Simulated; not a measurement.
**Energy ranking of Ca₃CrSe₄ structures**

Level of theory: DFT PBE, scalar-relativistic, plane waves, PAW. All cells share a 420 eV cutoff and Γ-centred k meshes spaced at most about 0.3 Å⁻¹ (about 0.25 or finer for metals, 2π included). Spin is collinear in cells that carry moments; the others ran without spin or lost their moments.

The zero of energy is the elements' standard structures at the same level; no fitted shifts are applied.

Temperature and zero-point effects are left out. Larger cells and other orderings weren't all tried, so the list isn't exhaustive. For metals, differences of a few meV/atom aren't resolved. No Hubbard U is applied to the 3d shell of Cr. The reference form of Se is held partly by dispersion forces, which this level lacks. The magnetic state reached may not be the lowest.

Invented guesses were relaxed alike, and ends that match in structure, energy and magnetic state were merged. ΔE counts from the first row. Coordination counts Se atoms around Ca and Cr (those within 1.25 times the shortest such distance or 1.15 times the sum of covalent radii). The ends were matched against large subsets of the Crystallography Open Database and the Materials Project, so a missing match doesn't prove that a structure is unreported.

| # | reached from | type and space group | atoms | Å³/atom | coordination | ΔE (meV/atom) | gap on mesh (eV) | moments | in databases |
| --- | --- | --- | --- | --- | --- | --- | --- | --- | --- |
| 1 | random cell | Pm-3m (No. 221) | 8 | 24.7 | Ca 6, Cr 6 | 0 | 0.00 | parallel, 3.8 μB | no match |
| 2 | Mg3ZnO4 type (Cmmm) | Cmmm (No. 65) | 8 | 24.5 | Ca 6, Cr 6 | 8 | 0.00 | parallel, 3.6 μB | no match |
| 3 | Mn3CrTe4 type (P-3m1) | P-3m1 (No. 164) | 8 | 24.6 | Ca 6, Cr 6 | 30 | 0.00 | parallel, 3.6 μB | no match |
| 4 | random cell | Pm-3m (No. 221) | 8 | 23.8 | Ca 6, Cr 6 | 325 | 0.00 | none | no match |

The lowest: Space group Pm-3m (No. 221), cubic, a = 5.821 Å. Ca is surrounded by 6 Se at 2.91 Å; around Cr lie 6 Se at 2.91 Å; Se on a site of symmetry 4/mmm has 2 Cr at 2.91 Å and 4 Ca at 2.91 Å; Se on a site of symmetry m-3m has 6 Ca at 2.91 Å. Its energy over the elements is −1.51 eV/atom. Whether it is stable depends on the other phases of the system, which aren't compared here. An observed structure of this formula, if there is one, may be missing.

```cif
data_structure
_symmetry_space_group_name_H-M 'Pm-3m'
_symmetry_Int_Tables_number 221
_cell_length_a 5.8213
_cell_length_b 5.8213
_cell_length_c 5.8213
_cell_angle_alpha 90.000
_cell_angle_beta 90.000
_cell_angle_gamma 90.000
_cell_volume 197.26
loop_
_atom_site_label
_atom_site_type_symbol
_atom_site_symmetry_multiplicity
_atom_site_Wyckoff_symbol
_atom_site_fract_x
_atom_site_fract_y
_atom_site_fract_z
_atom_site_occupancy
Ca1 Ca 3 c 0.00000 0.50000 0.50000 1
Cr1 Cr 1 a 0.00000 0.00000 0.00000 1
Se1 Se 3 d 0.50000 0.00000 0.00000 1
Se2 Se 1 b 0.50000 0.50000 0.50000 1
```

The second: Space group Cmmm (No. 65), orthorhombic, a = 8.209 Å, b = 11.505 Å, c = 4.159 Å. Ca on a site of symmetry mmm has 6 Se at 3.00–3.05 Å; Ca on a site of symmetry 2/m has 6 Se at 2.88–2.93 Å; around Cr lie 6 Se at 2.70–2.84 Å; Se on a site of symmetry m2m is surrounded by 1 Cr at 2.70 Å and 5 Ca at 2.93–3.05 Å; 1 more site not described. Counting Se atoms around Ca and Cr, the first and the second both have Ca 6, Cr 6. Cells relaxed within their symmetry can be saddle points. Some candidate types were left out of the draw beforehand, so a known form may be missing.
